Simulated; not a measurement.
These are results of an electronic-structure code, DFT PBE, scalar-relativistic, plane waves, PAW, not measurements. Settings: cutoff 420 eV, Γ-centred meshes spaced at most about 0.3 Å⁻¹, and about 0.25 Å⁻¹ or finer for metals (2π included), Gaussian smearing. Collinear spin in cells that started with moments and kept them past the coarse steps, no spin elsewhere.

Each of these unrelaxed guesses is relaxed in cell and atoms within its symmetry. A guess keeps its type if space group and coordination stay and the shape of the cell changes little (axis ratios within about 15 %, angles within 6°); the volume may change.

1. Be2SO3 (collinear spin from parallel moments)

```cif
data_structure
_symmetry_space_group_name_H-M 'P-3m1'
_symmetry_Int_Tables_number 164
_cell_length_a 4.1779
_cell_length_b 4.1779
_cell_length_c 5.0957
_cell_angle_alpha 90.000
_cell_angle_beta 90.000
_cell_angle_gamma 120.000
_cell_volume 77.03
loop_
_atom_site_label
_atom_site_type_symbol
_atom_site_symmetry_multiplicity
_atom_site_Wyckoff_symbol
_atom_site_fract_x
_atom_site_fract_y
_atom_site_fract_z
_atom_site_occupancy
Be1 Be 2 d 0.66667 0.33333 0.77005 1
S1 S 1 b 0.00000 0.00000 0.50000 1
O1 O 3 e 0.50000 0.00000 0.00000 1
```

2. AlGa2N2

```cif
data_structure
_symmetry_space_group_name_H-M 'R-3m:H'
_symmetry_Int_Tables_number 166
_cell_length_a 4.2230
_cell_length_b 4.2230
_cell_length_c 14.8645
_cell_angle_alpha 90.000
_cell_angle_beta 90.000
_cell_angle_gamma 120.000
_cell_volume 229.57
loop_
_atom_site_label
_atom_site_type_symbol
_atom_site_symmetry_multiplicity
_atom_site_Wyckoff_symbol
_atom_site_fract_x
_atom_site_fract_y
_atom_site_fract_z
_atom_site_occupancy
Al1 Al 3 b 0.66667 0.33333 0.83333 1
Ga1 Ga 6 c 0.33333 0.66667 0.83529 1
N1 N 6 c 0.66667 0.33333 0.70617 1
```

3. MgCd3O4

```cif
data_structure
_symmetry_space_group_name_H-M 'Cmmm'
_symmetry_Int_Tables_number 65
_cell_length_a 7.0757
_cell_length_b 10.0066
_cell_length_c 3.5379
_cell_angle_alpha 90.000
_cell_angle_beta 90.000
_cell_angle_gamma 90.000
_cell_volume 250.49
loop_
_atom_site_label
_atom_site_type_symbol
_atom_site_symmetry_multiplicity
_atom_site_Wyckoff_symbol
_atom_site_fract_x
_atom_site_fract_y
_atom_site_fract_z
_atom_site_occupancy
Mg1 Mg 2 b 0.50000 0.00000 0.00000 1
Cd1 Cd 2 a 0.00000 0.00000 0.00000 1
Cd2 Cd 4 f 0.25000 0.25000 0.50000 1
O1 O 4 i 0.50000 0.75000 0.00000 1
O2 O 4 h 0.75000 0.00000 0.50000 1
```

4. Na2Nb2O

```cif
data_structure
_symmetry_space_group_name_H-M 'P-4m2'
_symmetry_Int_Tables_number 115
_cell_length_a 3.8166
_cell_length_b 3.8166
_cell_length_c 6.5080
_cell_angle_alpha 90.000
_cell_angle_beta 90.000
_cell_angle_gamma 90.000
_cell_volume 94.80
loop_
_atom_site_label
_atom_site_type_symbol
_atom_site_symmetry_multiplicity
_atom_site_Wyckoff_symbol
_atom_site_fract_x
_atom_site_fract_y
_atom_site_fract_z
_atom_site_occupancy
Na1 Na 2 e 0.00000 0.00000 0.77813 1
Nb1 Nb 2 g 0.00000 0.50000 0.67540 1
O1 O 1 a 0.00000 0.00000 0.00000 1
```

**Question.** Which keep their type?

**Answer.** Guess 3 keeps its type.

```json
{"guess": "1", "kept": "no", "start group": "P-3m1", "end group": "P6/mmm", "V start (Å³/atom)": "12.8", "V end": "13.9", "b/a and c/a, end over start": "-", "nearest neighbours start": "Be 3, O 2, S 6", "nearest neighbours end": "Be 3, O 2, S 26"}
{"guess": "2", "kept": "no", "start group": "R-3m", "end group": "R-3m", "V start (Å³/atom)": "15.3", "V end": "13.2", "b/a and c/a, end over start": "1.00, 1.78", "nearest neighbours start": "Al 2, Ga 6, N 1", "nearest neighbours end": "Al 2, Ga 3, N 4"}
{"guess": "3", "kept": "yes", "start group": "Cmmm", "end group": "Cmmm", "V start (Å³/atom)": "15.7", "V end": "12.7", "b/a and c/a, end over start": "1.00, 1.00", "nearest neighbours start": "Cd 6, Mg 6, O 6", "nearest neighbours end": "Cd 6, Mg 6, O 6"}
{"guess": "4", "kept": "no", "start group": "P-4m2", "end group": "P-4m2", "V start (Å³/atom)": "19.0", "V end": "25.7", "b/a and c/a, end over start": "1.00, 1.91", "nearest neighbours start": "Na 1, Nb 2, O 2", "nearest neighbours end": "Na 1, Nb 4, O 2"}
```

Neighbours count within 15 % of an atom's shortest distance; end groups are read at 0.02 Å (0.05 Å in metals).

Weakly bound directions are ill-defined at this level, which has no dispersion term (Be2SO3 P6/mmm, AlGa2N2 R-3m). In AlGa2N2 R-3m an odd number of electrons in the primitive cell allows no gap without spin; a larger cell or a magnetic state could open one. A magnetic state wasn't ruled out in cells without spin, among them AlGa2N2 R-3m, Na2Nb2O P-4m2. Another magnetic order may lie lower. Cells relaxed within their symmetry can be saddle points.

Time and hardware: 4 of the runs behind this (PBE cell relaxation; inputs of 5 to 8 atoms) needed 2.8 to 5.8 min of wall time each, on one thread of Intel Xeon at 2.5 GHz (Skylake/Cascade Lake). Launch command: `dft run input.yaml --threads 1 --pin off --max-ram 2560MiB --backend cpu --events-out ev --progress --plain --runs-dir out`. The hosts were shared, so the times are rough. The program was a development build.
